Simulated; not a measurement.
input.yaml

```yaml
crystal:
  lattice:
    - [-1.9430765928, 1.9430765928, 1.9430765928]
    - [1.9430765928, -1.9430765928, 1.9430765928]
    - [1.9430765928, 1.9430765928, -1.9430765928]
  atoms:
    - { symbol: Pb, position: [0.0, 0.0, 0.0] }
hamiltonian:
  xc: pbe
  pseudopotentials:
    kind: paw
    paw:
      Pb: "pseudopotentials/Pb.paw"
basis:
  ecutwfc: 420
  fft_grid_basis: typed
kpoints:
  mp_grid: { grid: [13, 13, 13], shift: [0, 0, 0] }
magnetization:
  spin_polarized: false
scf:
  occupations: { method: fermi_dirac, width: 0.1 }
  lower_state_search: "off"
output:
  stress: true
  write_density: true
  write_potential: true
  elf: true
  volumetric_format: npy
```

Output

```
Engine: dft, x86_64-unknown-linux-gnu
Pseudopotentials: kind: paw
Pseudopotential: Pb, paw, valence charge 14, recommended cutoff 420 eV (normal) 
Functional definition: PBE
  parameter kappa = 0.804
  parameter beta = 0.06672455060314922
  exchange = pbe_x(kappa = kappa, mu = beta*pi^2/3)
  correlation = pbe_c(beta = beta)
Crystal: 1 atoms, lattice volume = 29.345 Å³
Basis set: ecut = 420 eV, 603 PW (Γ)
Bands: 11, of which v1, the nominal top of the filled ones, is band 7 counted from 1 (6 counted from 0)
Symmetry: 48 space group operations
Space group: Im-3m (ITA 229), of the structure as read, at distance tolerance 3.1e-5 Å
k-points: 84 of 2197
Non-local potential: Pb, projectors of the file, l = 0: 2, l = 1: 2, l = 2: 2, l = 3: 2
PAW form: soft (Blöchl's): semilocal exchange-correlation on the pseudo side does not see the compensation charge
PAW one-centre angular grid: Pb, 590 points (default); XC on 64 Gauss nodes
Initial density: superposition of atomic densities (neutral atoms: chi_scale 0, normalization atom), corrected by the library's trained network
Initial wavefunctions: pseudopotential atomic-orbital guess
Functional: x = pbe(κ = 0.804, μ = 0.2195149727645171), c = pbe(β = 0.06672455060314922)
SCF iter   1: F=—  HF=-11906.355799 eV  |F-HF|=—  |Δ(HF+E_count)|=         —  Δρ=3.84e-4  dr2=1.81e-5  ethr=1.77e-3  ⟨swp⟩=5.6  Hψ=6099  notcnv=0
SCF iter   2: F=—  HF=-11906.355403 eV  |F-HF|=—  |Δ(HF+E_count)|=   3.96e-4  Δρ=2.98e-4  dr2=1.30e-5  ethr=1.29e-7  ⟨swp⟩=3.6  Hψ=2712  notcnv=0
SCF iter   3: F=—  HF=-11906.355409 eV  |F-HF|=—  |Δ(HF+E_count)|=   6.59e-6  Δρ=1.61e-4  dr2=3.35e-6  ethr=9.28e-8  ⟨swp⟩=3.0  Hψ=1565  notcnv=0
SCF iter   4: F=—  HF=-11906.355415 eV  |F-HF|=—  |Δ(HF+E_count)|=   5.79e-6  Δρ=3.74e-5  dr2=3.08e-7  ethr=2.39e-8  ⟨swp⟩=2.0  Hψ=1507  notcnv=0
iter 5 did not close the SCF: its close was put off for the readings that it lacked (scf_convergence_deferred on its scf_iter line)
SCF iter   5: F=-11906.355415 eV  HF=-11906.355415 eV  |F-HF|=6.20e-8  |Δ(HF+E_count)|=   8.42e-8  Δρ=1.27e-5  dr2=5.14e-8  ethr=2.20e-9  ⟨swp⟩=3.0  Hψ=1564  notcnv=0
SCF iter   6: F=-11906.355415 eV  HF=-11906.355415 eV  |F-HF|=1.98e-8  |Δ(HF+E_count)|=   2.11e-8  Δρ=6.73e-6  dr2=1.60e-8  ethr=3.67e-10  ⟨swp⟩=6.9  Hψ=6231  notcnv=0
SCF 1 converged in 6 iterations: F = -11906.355415 eV  dr2 = 1.60e-8
SCF converged after 6 iterations
Free energy (F): -11906.355415 eV
Harris-Foulkes:  -11906.355415 eV  (|F-HF|=1.98e-8)
Internal energy: -11906.337781 eV  (E = F + TS)
E sigma→0 (E₀):  -11906.346598 eV
Entropy (-TS):   -0.017634 eV (-17.634 meV/atom)
Fermi energy:    11.464998 eV
--- Per-component energies (eV) ---
  E_band       = -30.418893
  E_kinetic    = 289.660269
  E_local      = -992.873715  (includes V_loc(G=0)·N_el)
  E_nonlocal   = 349.623330
  E_hartree    = 395.591784
  E_xc         = -221.023653
  E_vxc        = -132.852740  (∫ρ·V_xc dr)
  E_paw        = -10405.813691  (= ΣΔE_a)
  E_vpaw       = -335.154614  (= ΣTr[D̂ρ^β])
  E_aug_tail   = 0.000049  (compensation charges beyond the density's cutoff)
  E_ewald      = -1321.502154
  E_smearing   = -0.017634  (= −TS)
  E_closure    = 0.000000  (closes the sum)
  Σ components = -11906.355415   (vs F -11906.355415, Δ=0.00e0)
--- Stress (GPa, compression-positive) ---
        3.994817      -0.000000       0.000000
        0.000000       3.994817      -0.000000
        0.000000      -0.000000       3.994817
  P = ⅓ Tr σ = 3.9948 GPa (39.948 kbar)
--- Band table (eV; the first three rows and the last of 84) ---
  k-point 0: bands = ["-5.7089", "-5.7089", "-5.7089", "-5.4458", "-5.4458", "-0.5176", "19.4080", "19.4080", "19.4080", "22.6051", "22.6051"]
  k-point 1: bands = ["-5.7143", "-5.7024", "-5.6856", "-5.4519", "-5.4463", "-0.3928", "18.1157", "18.9719", "19.2241", "21.8868", "22.3335"]
  k-point 2: bands = ["-5.7294", "-5.6878", "-5.6204", "-5.4667", "-5.4476", "-0.0176", "15.7225", "18.0108", "18.7102", "20.9649", "21.8206"]
  k-point 83: bands = ["-5.7699", "-5.7649", "-5.3312", "-5.3312", "-5.3287", "6.2987", "10.9963", "11.1300", "11.1300", "16.1187", "16.4684"]
```

Launched by

```sh
dft run input.yaml --threads 1 --pin off --max-ram 3584MiB --backend cpu --events-out ev --progress --plain --runs-dir out
```

On 1 thread of Intel(R) Xeon(R) Platinum 8259CL CPU @ 2.50GHz (Skylake/Cascade Lake) (shared host) this took about 4.5 s of wall time and 3.9 s of CPU time.
